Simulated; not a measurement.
**LaS (rocksalt): how the settings move a single-point run**

How sensitive is a single-point run of LaS (rocksalt) to its settings? A reference run comes first, then three runs with altered input.

Computed with an electronic-structure code (reference: DFT PBE, scalar-relativistic, plane waves, PAW, unless a step's input says otherwise).

1 further run of the same task is left out (it didn't finish).

## 1. The structure to begin with

It takes space group Fm-3m (No. 225, cubic). Conventional cell: a = 5.842 Å, b = 5.842 Å, c = 5.842 Å, α = 90.00°, β = 90.00°, γ = 90.00°. La (site symmetry m-3m) is surrounded by 6 S at 2.92 Å. S (site symmetry m-3m) has 6 La at 2.92 Å as nearest neighbours.

Structure file:

```xyz
2
Lattice="0.0000 2.9210 2.9210 2.9210 0.0000 2.9210 2.9210 2.9210 0.0000" Properties=species:S:1:pos:R:3 pbc="T T T"
La    2.9210    2.9210    2.9210
S     0.0000    0.0000    0.0000
```

## 2. Baseline

File input.yaml:

```yaml
crystal:
  lattice:
    - [0.0, 2.9210009391, 2.9210009391]
    - [2.9210009391, 0.0, 2.9210009391]
    - [2.9210009391, 2.9210009391, 0.0]
  atoms:
    - { symbol: La, position: [0.5, 0.5, 0.5] }
    - { symbol: S, position: [0.0, 0.0, 0.0] }
basis:
  ecutwfc: 420
  ecutrho_ratio: 4
kpoints:
  mp_grid: { grid: [8, 8, 8] }
hamiltonian:
  xc: pbe
scf:
  occupations: { method: gaussian, width: 0.05 }
output:
  forces: true
  stress: true
  eigenvalues: true
```

Run with:

```sh
> dft run input.yaml --threads 4 --pin off --max-ram 6144MiB --backend cpu --events-out ev --progress --plain --runs-dir out
```

The main lines of its log:

```text
[...]
Basis set: ecut = 420 eV, 941 PW (Γ), exchange–correlation on 60×60×60 points (8 copies of the dense FFT grid, shifted against one another)
[...]
k-points: 29 of 512
[...]
SCF iter   1: F=—  HF=-7156.492842 eV  |F-HF|=—  |Δ(HF+E_count)|=         —  Δρ=1.13e-3  dr2=4.76e-4  ethr=1.77e-3  ⟨swp⟩=4.4  Hψ=1889  notcnv=0
preconditioner: auto → none  [insulator: Δε(μ)=0.201 eV  Ē_g=11.783 eV  σ=0.050 eV  W_gap=0.52  n_scr=14 (ndim 8)  ℏωp=20.4 eV  f_vac=0.000  D(μ)=2.32/eV (n_scr^D=14)  ε∞_Penn≈4.0]
SCF iter   2: F=—  HF=-7156.491904 eV  |F-HF|=—  |Δ(HF+E_count)|=   9.38e-4  Δρ=5.57e-4  dr2=1.28e-4  ethr=2.80e-6  ⟨swp⟩=2.0  Hψ=960  notcnv=0  defer=10
[...]
SCF iter   5: F=—  HF=-7156.492008 eV  |F-HF|=—  |Δ(HF+E_count)|=   1.13e-5  Δρ=3.09e-5  dr2=2.04e-7  ethr=2.05e-8  ⟨swp⟩=3.0  Hψ=619  notcnv=0  defer=10
SCF iter   6: F=-7156.492008 eV  HF=-7156.492008 eV  |F-HF|=2.74e-9  |Δ(HF+E_count)|=   5.00e-7  Δρ=8.21e-6  dr2=1.47e-8  ethr=5.88e-10  ⟨swp⟩=5.7  Hψ=1733  notcnv=0
[...]
SCF converged after 6 iterations
Free energy (F): -7156.492008 eV
[...]
E sigma→0 (E₀):  -7156.490555 eV
[...]
Fermi energy:    11.844538 eV
[...]
  P = ⅓ Tr σ = 1.7806 GPa (17.806 kbar)
[...]
```

Wall time 0.5 s (4 threads of Arm Neoverse V1, shared host); peak memory 0.33 GiB.

## 3. Changed: occupations.width 0.025

Changes to input.yaml since step 2:

```diff
@@ -16,3 +16,3 @@
 scf:
-  occupations: { method: gaussian, width: 0.05 }
+  occupations: { method: gaussian, width: 0.025 }
 output:
@@ -20,2 +20,5 @@
   stress: true
-  eigenvalues: true
+  write_density: true
+  write_potential: true
+  elf: true
+  volumetric_format: npy
```

Run with:

```sh
> dft run input.yaml --threads 4 --pin off --max-ram 6144MiB --backend cpu --events-out ev --progress --plain --runs-dir out
```

Output, cut to the lines that bear on the results:

```text
Warning: RAYON_NUM_THREADS=4 ignored (pool sized by the plan → 4); use --threads N
[...]
Pseudopotentials: kind: paw
Pseudopotential: La, paw, valence charge 11, recommended cutoff 420 eV (normal), La.paw
Pseudopotential: S, paw, valence charge 6, recommended cutoff 420 eV (normal), S.paw
Functional definition: PBE
[...]
Crystal: 2 atoms, lattice volume = 49.845 Å³
Basis set: ecut = 420 eV, 941 PW (Γ), exchange–correlation on 60×60×60 points (8 copies of the dense FFT grid, shifted against one another)
Bands: 13, of which v1, the nominal top of the filled ones, is band 9 counted from 1 (8 counted from 0)
Symmetry: 48 space group operations
Space group: Fm-3m (ITA 225), of the structure as read, at distance tolerance 3.7e-5 Å
k-points: 29 of 512
[...]
SCF iter   1: F=—  HF=-7156.491589 eV  |F-HF|=—  |Δ(HF+E_count)|=         —  Δρ=1.14e-3  dr2=4.90e-4  ethr=1.77e-3  ⟨swp⟩=4.7  Hψ=1896  notcnv=0
[...]
SCF iter   6: F=-7156.490752 eV  HF=-7156.490752 eV  |F-HF|=3.27e-9  |Δ(HF+E_count)|=   5.84e-8  Δρ=2.95e-6  dr2=3.30e-9  ethr=4.32e-10  ⟨swp⟩=7.1  Hψ=2313  notcnv=0
[...]
SCF converged after 6 iterations
Free energy (F): -7156.490752 eV
[...]
E sigma→0 (E₀):  -7156.490262 eV
Entropy (-TS):   -0.000981 eV (-0.491 meV/atom)
Fermi energy:    11.852462 eV
[...]
--- Forces (eV/Å), atoms counted from 1 ---
  atom   1  La     0.00000000    -0.00000000     0.00000000
  atom   2  S     -0.00000000     0.00000000     0.00000000
[...]
--- Stress (GPa, compression-positive) ---
        1.777001      -0.000000      -0.000000
       -0.000000       1.777001       0.000000
        0.000000      -0.000000       1.777001
  P = ⅓ Tr σ = 1.7770 GPa (17.770 kbar)
--- Band table (eV; the first three rows and the last of 29) ---
  k-point 0: bands = ["-21.2169", "-4.7278", "-4.7278", "-4.7278", "-2.1053", "8.5505", "8.5505", "8.5505", "12.0267", "12.0267", "12.0267", "13.0006", "13.0006"]
[...]
```

Run time: 0.65 s. Hardware: 4 threads of Arm Neoverse V1, shared host; peak memory 0.34 GiB.

Changing the smearing hardly moves the energy: +0.1 meV/atom.

## 4. Changed: ecutwfc 36.7 Ry, dispersion d3bj

Changes to input.yaml since step 2:

```diff
@@ -9,3 +9,3 @@
 basis:
-  ecutwfc: 420
+  ecutwfc: "36.7 Ry"
   ecutrho_ratio: 4
@@ -15,2 +15,3 @@
   xc: pbe
+  dispersion: d3bj
 scf:
@@ -20,2 +21 @@
   stress: true
-  eigenvalues: true
```

Run with:

```sh
> dft run input.yaml --threads 4 --pin off --max-ram 6144MiB --backend cpu --events-out ev --progress --plain --runs-dir out
```

Output, cut to the lines that bear on the results:

```text
Warning: RAYON_NUM_THREADS=4 ignored (pool sized by the plan → 4); use --threads N
[...]
[... 4 set-up lines as earlier in the session ...]
[...]
Crystal: 2 atoms, lattice volume = 49.845 Å³
Basis set: ecut = 499.3289376138798 eV, 1243 PW (Γ), exchange–correlation on 64×64×64 points (8 copies of the dense FFT grid, shifted against one another)
Bands: 13, of which v1, the nominal top of the filled ones, is band 9 counted from 1 (8 counted from 0)
[... 2 set-up lines as earlier in the session ...]
k-points: 29 of 512
[...]
SCF iter   1: F=—  HF=-7157.314738 eV  |F-HF|=—  |Δ(HF+E_count)|=         —  Δρ=1.15e-3  dr2=4.84e-4  ethr=1.77e-3  ⟨swp⟩=4.5  Hψ=1911  notcnv=0
[...]
SCF iter   6: F=-7157.314140 eV  HF=-7157.314140 eV  |F-HF|=3.02e-10  |Δ(HF+E_count)|=   1.79e-8  Δρ=9.45e-7  dr2=4.78e-10  ethr=6.09e-11  ⟨swp⟩=2.3  Hψ=1283  notcnv=0
[...]
SCF converged after 6 iterations
Free energy (F): -7157.314140 eV
[...]
E sigma→0 (E₀):  -7157.312686 eV
Entropy (-TS):   -0.002907 eV (-1.453 meV/atom)
Fermi energy:    11.844433 eV
[...]
--- Forces (eV/Å), atoms counted from 1 ---
  atom   1  La     0.00000000     0.00000000     0.00000000
  atom   2  S     -0.00000000     0.00000000     0.00000000
[...]
--- Stress (GPa, compression-positive) ---
       -1.002393       0.000000       0.000000
        0.000000      -1.002393      -0.000000
       -0.000000       0.000000      -1.002393
  P = ⅓ Tr σ = -1.0024 GPa (-10.024 kbar)
```

Wall time 0.61 s (4 threads of Arm Neoverse V1, shared host); peak memory 0.35 GiB.

The energy moves by -411.1 meV/atom, nearly all of it the dispersion term itself (-410.8 meV/atom); that offset belongs to the model and is no gain or loss of stability; the pressure goes from 1.8 to -1.0 GPa.

## 5. Changing settings: xc_grid 4

Changes to input.yaml since step 2:

```diff
@@ -11,2 +11,3 @@
   ecutrho_ratio: 4
+  xc_grid: 4
 kpoints:
@@ -20,2 +21 @@
   stress: true
-  eigenvalues: true
```

Run with:

```sh
> dft run input.yaml --threads 4 --pin off --max-ram 6144MiB --backend cpu --events-out ev --progress --plain --runs-dir out
```

Output, cut to the lines that bear on the results:

```text
Warning: RAYON_NUM_THREADS=4 ignored (pool sized by the plan → 4); use --threads N
[...]
[... 4 set-up lines as earlier in the session ...]
[...]
Crystal: 2 atoms, lattice volume = 49.845 Å³
Basis set: ecut = 420 eV, 941 PW (Γ), exchange–correlation on 120×120×120 points (64 copies of the dense FFT grid, shifted against one another)
Bands: 13, of which v1, the nominal top of the filled ones, is band 9 counted from 1 (8 counted from 0)
[... 2 set-up lines as earlier in the session ...]
k-points: 29 of 512
[...]
SCF iter   1: F=—  HF=-7156.492847 eV  |F-HF|=—  |Δ(HF+E_count)|=         —  Δρ=1.13e-3  dr2=4.76e-4  ethr=1.77e-3  ⟨swp⟩=4.4  Hψ=1889  notcnv=0
[...]
SCF iter   6: F=-7156.492013 eV  HF=-7156.492013 eV  |F-HF|=2.82e-9  |Δ(HF+E_count)|=   5.00e-7  Δρ=8.14e-6  dr2=1.45e-8  ethr=5.88e-10  ⟨swp⟩=4.0  Hψ=1235  notcnv=0
[...]
SCF converged after 6 iterations
Free energy (F): -7156.492013 eV
[...]
E sigma→0 (E₀):  -7156.490560 eV
Entropy (-TS):   -0.002907 eV (-1.453 meV/atom)
Fermi energy:    11.844538 eV
[...]
--- Forces (eV/Å), atoms counted from 1 ---
  atom   1  La     0.00000000    -0.00000000    -0.00000000
  atom   2  S     -0.00000000     0.00000000    -0.00000000
[...]
--- Stress (GPa, compression-positive) ---
        1.780640       0.000000       0.000000
        0.000000       1.780640       0.000000
       -0.000000       0.000000       1.780640
  P = ⅓ Tr σ = 1.7806 GPa (17.806 kbar)
```

It took 0.56 s on 4 threads of Arm Neoverse V1, shared host; peak memory 0.39 GiB.

Changing the numerical grids hardly moves the energy: 0.0 meV/atom.

## 6. Comparison

| run | ending | energy change | pressure (GPa) | gap (eV) | force (eV/Å) | cycles | time |
| --- | --- | --- | --- | --- | --- | --- | --- |
| reference | converged | 0 | 1.8 | 0.00 | 0.00 | 6 | 0.5 s |
| 1: occupations.width 0.025 | converged | +0.1 meV/atom (σ→0) | 1.8 | 0.00 | 0.00 | 6 | 0.65 s |
| 2: ecutwfc 36.7 Ry, dispersion d3bj | converged | -411.1 meV/atom (offset of the dispersion model) | -1.0 | 0.00 | 0.00 | 6 | 0.61 s |
| 3: xc_grid 4 | converged | 0.0 meV/atom | 1.8 | 0.00 | 0.00 | 6 | 0.56 s |

Times don't compare one to one where runs were asked for different outputs or read a saved state (see the inputs); cycles may leave out searches for a lower state.

Residual by cycle in the longest SCF loop of each run; runs are numbered as in the table. The quantity is the density residual dr2, in eV.

| cycle | reference | run 1 | run 2 | run 3 |
| --- | --- | --- | --- | --- |
| 1 | 4.8e-4 | 4.9e-4 | 4.8e-4 | 4.8e-4 |
| 2 | 1.3e-4 | 1.3e-4 | 6.9e-5 | 1.3e-4 |
| 3 | 1.9e-5 | 1.4e-5 | 1.7e-5 | 1.9e-5 |
| 4 | 3.5e-6 | 2.3e-6 | 1.8e-6 | 3.5e-6 |
| 5 | 2.0e-7 | 7.3e-8 | 1.0e-8 | 2.0e-7 |
| 6 | 1.5e-8 | 3.3e-9 | 4.8e-10 | 1.5e-8 |

The pressure spans -1.0 to 1.8 GPa over the reference and the converged variants.
